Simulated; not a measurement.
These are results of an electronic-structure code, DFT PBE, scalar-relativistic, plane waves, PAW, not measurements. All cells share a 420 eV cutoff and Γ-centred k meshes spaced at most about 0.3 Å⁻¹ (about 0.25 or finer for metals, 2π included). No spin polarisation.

Temperature and zero-point effects are left out.

Question: Which of these relaxed structures of Ga2Te2S is the lowest in energy?
A.

Space group P4/mmm (No. 123). a = 4.889 Å, b = 4.889 Å, c = 6.540 Å, α = 90.00°, β = 90.00°, γ = 90.00°
```json
{"atom": "Ga", "site": "2f", "symmetry": "mmm.", "x": "0.5000", "y": "0.0000", "z": "0.0000"}
{"atom": "Te", "site": "2g", "symmetry": "4mm", "x": "0.0000", "y": "0.0000", "z": "0.2579"}
{"atom": "S", "site": "1c", "symmetry": "4/mmm", "x": "0.5000", "y": "0.5000", "z": "0.0000"}
```

B.

Space group I4/mmm (No. 139). a = 4.314 Å, b = 4.314 Å, c = 13.750 Å, α = 90.00°, β = 90.00°, γ = 90.00°
```tsv
atom	site	symmetry	x	y	z
Ga	4d	-4m2	0.5000	0.0000	0.2500
Te	4e	4mm	0.0000	0.0000	0.3796
S	2a	4/mmm	0.0000	0.0000	0.0000
```

C.

Space group I4/mmm (No. 139). a = 5.706 Å, b = 5.706 Å, c = 7.516 Å, α = 90.00°, β = 90.00°, γ = 90.00°
| atom | site | symmetry | x | y | z |
| --- | --- | --- | --- | --- | --- |
| Ga | 4e | 4mm | 0.0000 | 0.0000 | 0.6770 |
| Te | 4d | -4m2 | 0.0000 | 0.5000 | 0.2500 |
| S | 2a | 4/mmm | 0.0000 | 0.0000 | 0.0000 |

Answer: A. The next of these, C, lies 238 meV/atom higher. Counting S or Te atoms around Ga (for each partner element, those within 1.25 times its shortest distance or 1.15 times the sum of covalent radii, where it is the nearest in units of that sum or under 1.3): A has Ga 6; C has Ga 5; B has Ga 4. All come from invented guesses.

Spin–orbit coupling, which can matter for Te, is left out. Cells relaxed within their symmetry can be saddle points. Some types were kept out of the candidates beforehand, so the set may lack a known form.
